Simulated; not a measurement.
Base run

Input (lattice in Å, positions in fractions of it; a bare `kind: paw` takes the build's default datasets)
```yaml
crystal:
  lattice:
    - [3.234518, 3.230251, -3.894583]
    - [-3.18811, 3.263946, 3.961065]
    - [3.130598, -3.183843, 3.846851]
  atoms:
    - { symbol: Pb, position: [0.447523, 0.331481, 0.128371] }
    - { symbol: Pb, position: [0.431426, 0.821767, 0.635598] }
    - { symbol: Se, position: [0.167149, 0.691193, 0.97738] }
    - { symbol: Se, position: [0.672028, 0.451422, 0.731817] }
    - { symbol: Se, position: [0.931203, 0.9359, 0.523746] }
    - { symbol: Se, position: [0.936199, 0.199438, 0.244491] }
kpoints:
  mp_grid: { grid: [3, 2, 2] }
hamiltonian:
  xc: hse06
  pseudopotentials: { kind: paw }
scf:
  occupations: { method: fermi_dirac, width: 0.15 }
output:
  forces: true
  stress: true
```

Theory: HSE06, plane waves, PAW datasets (generated soft set 1) (development build).

The cutoff used is 420 eV.

The stress includes the program's correction for the finite plane-wave basis.

It gives a pressure of 1.63 GPa and an rms force of 0.955 eV/Å.

What changes with the regularized exchange singularity in place of the Wigner–Seitz cut?

The pressure falls by 0.03 GPa, the forces move by 0.8 meV/Å (rms), and the free energy changes by -1.34 meV/atom.

The k-mesh is coarse, so these values belong to this mesh and can lie far from the converged ones. Spin–orbit coupling is left out, which matters for 6p elements such as Tl, Pb and Bi.
